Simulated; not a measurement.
## Structure search: one B3Ru2 candidate

Computed with DFT PBE, scalar-relativistic, plane waves, PAW. Cutoff 420 eV, Gaussian smearing, Γ-centred meshes. Cell and atoms relax first on a coarse mesh and then on a finer one. In between, the cell is made exact in the group found at 0.06 Å. In metals the finer mesh still leaves noise of several meV/atom or more. The steps can't lower the symmetry of their start. No spin polarisation in the relaxation; trial moments died out in a coarse test.

The guess for B3Ru2 was made by a generator: random cell by space group and Wyckoff sites (P6/mmm, No. 191). The dimensions are guesses.

```xyz
5
Lattice="3.2945 0.0000 0.0000 -1.6473 2.8532 0.0000 0.0000 0.0000 6.5185" Properties=species:S:1:pos:R:3 pbc="T T T"
B     0.0000    1.9021    3.2592
B     1.6473    0.9511    3.2592
B     0.0000    0.0000    0.0000
Ru    0.0000    0.0000    1.9805
Ru    0.0000    0.0000    4.5380
```

Energies over the elements count from the elements' standard structures at the same level, with no fitted energy shifts.

**Question.** What does it relax into?

**Answer.** The symmetry stays P6/mmm (No. 191). The volume per atom shrinks by 10.5 %, from 12.3 to 11.0 Å³. The shortest distance goes from 1.90 Å (B–B) to 1.76 Å (B–B). The ratio c/a of the conventional cell changes by a factor of 1.13. The energy falls by about 0.20 eV/atom (the start's value is from the coarse mesh). Conventional cell: a = 3.052 Å, c = 6.804 Å. Around B on a site of symmetry -6m2 lie 3 B at 1.76 Å and 6 Ru at 2.26 Å; around B on a site of symmetry 6/mmm lie 2 Ru at 1.99 Å; Ru has 1 B at 1.99 Å and 6 B at 2.26 Å.

```
CELL_PARAMETERS angstrom
3.05158 0.00000 0.00000
-1.52579 2.64275 0.00000
0.00000 0.00000 6.80372
ATOMIC_POSITIONS crystal
B 0.33333 0.66667 0.50000
B 0.66667 0.33333 0.50000
B 0.00000 0.00000 0.00000
Ru 0.00000 0.00000 0.29275
Ru 0.00000 0.00000 0.70725
```

**Question.** How does it come out in energy, and is it a metal?

**Answer.** The formation energy is +0.17 eV/atom and the gap on the 12×12×6 mesh of the 5-atom cell is 0 eV (a metal).

A positive value: parting into the elements would lower its energy.

The last run used Gaussian smearing of 0.10 eV. Symmetry constrained the relaxation, so the result can be a saddle point. In all, the 3 runs took 77 s on 1 thread of Intel(R) Xeon(R) Processor @ 2.50GHz (Skylake/Cascade Lake) (shared host).
